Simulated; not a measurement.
Level of theory: DFT PBE, scalar-relativistic, plane waves, PAW. All cells share a 420 eV cutoff and Γ-centred k meshes spaced at most about 0.3 Å⁻¹ (about 0.25 or finer for metals, 2π included). No spin polarisation.

Each guess is relaxed in cell and atoms at zero pressure, on a coarse mesh first where it starts far from rest and then on a converged one. The steps can't lower the symmetry of the start, but it can rise. Energies are static (0 K, no zero-point motion).

Two unrelaxed guesses for LiP₂:

A.

```yaml
crystal:
  lattice:
    - [5.96673, 0.00000, 0.00000]
    - [0.00000, 5.96673, 0.00000]
    - [0.00000, 0.00000, 2.36478]
  atoms:
    - { symbol: Li, position: [0.50000, 0.50000, 0.00000] }
    - { symbol: Li, position: [0.00000, 0.00000, 0.00000] }
    - { symbol: P, position: [0.86318, 0.63682, 0.00000] }
    - { symbol: P, position: [0.13682, 0.36318, 0.00000] }
    - { symbol: P, position: [0.63682, 0.13682, 0.00000] }
    - { symbol: P, position: [0.36318, 0.86318, 0.00000] }
```

B.

```yaml
crystal:
  lattice:
    - [4.65693, 0.00000, 0.00000]
    - [0.00000, 4.65693, 0.00000]
    - [0.00000, 0.00000, 4.65693]
  atoms:
    - { symbol: Li, position: [0.00000, 0.00000, 0.00000] }
    - { symbol: P, position: [0.50000, 0.00000, 0.00000] }
    - { symbol: P, position: [0.00000, 0.50000, 0.00000] }
```

Task: Do they relax into the same structure? If not, which is lower?

Result: No. A ends lower, by 0.41 eV/atom. A: P4/mbm at 14.0 Å³/atom → P4/mbm at 17.2 Å³/atom; B: P4/mmm at 33.7 Å³/atom → P4/mmm at 19.1 Å³/atom. Counting P atoms around Li (those within 1.25 times the shortest such distance or 1.15 times the sum of covalent radii, 1.27 where that leaves under three), the end of A and the end of B both have Li 4. The end of A holds P–P pairs (shortest 2.15 Å); the end of B holds P–P chains (shortest 2.22 Å). End of A. Conventional cell: a = 6.410 Å, c = 2.515 Å. Around Li lie 2 Li at 2.51 Å and 4 P at 2.56 Å; P is surrounded by 1 P at 2.15 Å, 2 P at 2.51 Å and 2 Li at 2.56 Å. End of B. Conventional cell: a = 5.083 Å, c = 2.218 Å. Around Li lie 2 Li at 2.22 Å and 4 P at 2.54 Å; around P lie 2 P at 2.22 Å and 2 Li at 2.54 Å.

Ends held by symmetry can be saddle points. Neither end is the lowest form computed: that has space group Pmmn (No. 59) and lies 216 meV/atom below the better end. In P4/mmm an odd number of electrons in the primitive cell allows no gap without spin; a larger cell or a magnetic state could open one. Some structure types and database cells were kept out of the candidates from the start, so a known form may be missing.
